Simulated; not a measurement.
## MnPRh: single run

The input file (plane waves):

```yaml
crystal:
  lattice:
    - [6.312868, 0.0, 0.0]
    - [-3.156434, 5.467107, 0.0]
    - [0.0, 0.0, 3.617092]
  atoms:
    - { symbol: Mn, position: [0.58, 0.0, 0.5] }
    - { symbol: Mn, position: [0.42, 0.42, 0.5] }
    - { symbol: Mn, position: [0.0, 0.58, 0.5] }
    - { symbol: Rh, position: [0.255, 0.0, 0.0] }
    - { symbol: Rh, position: [0.745, 0.745, 0.0] }
    - { symbol: Rh, position: [0.0, 0.255, 0.0] }
    - { symbol: P, position: [0.0, 0.0, 0.5] }
    - { symbol: P, position: [0.3333, 0.6667, 0.0] }
    - { symbol: P, position: [0.6667, 0.3333, 0.0] }
  symmetry: { tolerance: 0.0003 }
kpoints:
  mp_grid: { grid: [4, 4, 5], shift: [0, 0, 0] }
magnetization:
  spin_polarized: false
scf:
  occupations: { method: gaussian, width: 0.0939 }
  mixing: { algorithm: anderson, beta: 0.001, ndim: 1 }
  max_iter: 75
hamiltonian:
  pseudopotentials: { kind: paw }
  xc: r2scan
basis:
  ecutwfc: 500
output:
  forces: true
  stress: true
  eigenvalues: true
```

Launch command:

```bash
dft run input.yaml --threads 1 --pin off --max-ram 2560MiB --backend cpu --events-out ev --progress --plain --runs-dir out
```

Origin of the cell: a known structure type with other elements, at an estimated volume, so it need not be a known compound.

Output (shortened):

```
Warning: the atoms were moved onto the symmetric positions of the space group found under crystal.symmetry.tolerance 3.0e-4 (fractional; no operation is sought that the atoms, as they stand i […]
Pseudopotentials: kind: paw
Pseudopotential: Mn, paw, valence charge 15, recommended cutoff 500 eV (meta_gga), Mn.paw
Pseudopotential: Rh, paw, valence charge 17, recommended cutoff 500 eV (meta_gga), Rh.paw
Pseudopotential: P, paw, valence charge 5, recommended cutoff 500 eV (meta_gga), P.paw
Functional definition: r2SCAN
  exchange = r2scan_x(k0 = k0, k1 = k1, a1 = a1)
  correlation = r2scan_c
Crystal: 9 atoms, lattice volume = 124.837 Å³
Basis set: ecut = 500 eV, 3145 PW (Γ), exchange–correlation on 192×192×108 points (64 copies of the dense FFT grid, shifted against one another)
Bands: 67, of which v1, the nominal top of the filled ones, is band 56 counted from 1 (55 counted from 0)
[… 12 lines left out …]
Initial density: superposition of atomic densities (neutral atoms: chi_scale 0, normalization atom), corrected by the library's trained network
Functional: x = r2scan, c = r2scan; τ floored in thin density (d = 2e-4 eV/Å³)
SCF iter   1: F=—  HF=-33235.357251 eV  Δρ=2.49e-2  dr2=8.81e-1  dr2_τ=1.63e-1
SCF iter   2: F=—  HF=-33235.590889 eV  Δρ=2.52e-2  dr2=9.11e-1  dr2_τ=1.29e-2  defer=15
SCF iter   3: F=—  HF=-33235.589658 eV  Δρ=2.51e-2  dr2=9.01e-1  dr2_τ=1.31e-2  defer=15
SCF iter   4: F=—  HF=-33235.589102 eV  Δρ=2.50e-2  dr2=8.90e-1  dr2_τ=1.30e-2  defer=15
[… 32 lines left out …]
SCF iter  37: F=—  HF=-33235.583935 eV  Δρ=1.23e-5  dr2=3.90e-7  dr2_τ=1.07e-8
SCF iter  38: F=—  HF=-33235.583935 eV  Δρ=5.73e-6  dr2=4.51e-8  dr2_τ=2.72e-9
SCF iter  39: F=-33235.583935 eV  HF=-33235.583935 eV  Δρ=1.52e-6  dr2=4.01e-9  dr2_τ=1.49e-10
SCF iter  40: F=-33235.583935 eV  HF=-33235.583935 eV  Δρ=1.52e-6  dr2=4.03e-9  dr2_τ=1.50e-10
SCF 1 converged in 40 iterations: F = -33235.583935 eV  dr2 = 4.03e-9
SCF converged after 40 iterations
Free energy (F): -33235.583935 eV
Harris-Foulkes:  -33235.583935 eV  (|F-HF|=3.30e-9)
Internal energy: -33235.527125 eV  (E = F + TS)
E sigma→0 (E₀):  -33235.555530 eV
Entropy (-TS):   -0.056810 eV (-6.312 meV/atom)
[… 23 lines left out …]
  atom   5  Rh    -0.270920    -0.469247     0.000000
  atom   6  Rh    -0.270920     0.469247     0.000000
  atom   7  P     -0.000000    -0.000000     0.000000
  atom   8  P     -0.000000     0.000000     0.000000
  atom   9  P      0.000000    -0.000000     0.000000
  max |Σ_I F_I| component: 4.41e-16 eV/Å
--- Stress (GPa, compression-positive) ---
      -27.062281       0.000000       0.000000
        0.000000     -27.062281       0.000000
        0.000000       0.000000     -15.124065
  P = ⅓ Tr σ = -23.0829 GPa (-230.829 kbar)
```

Task: What went wrong?

Result: It holds mixing far too weak: `scf.mixing` typed as { algorithm: anderson, beta: 0.001, ndim: 1 }. Self-consistency was reached. It reached the result of a sound input all the same, in 40 SCF iterations against 12.

The run took 3.4 min on 1 thread of Arm Neoverse V1, with other jobs on the host, peak memory 0.76 GiB, from the program's own first density.
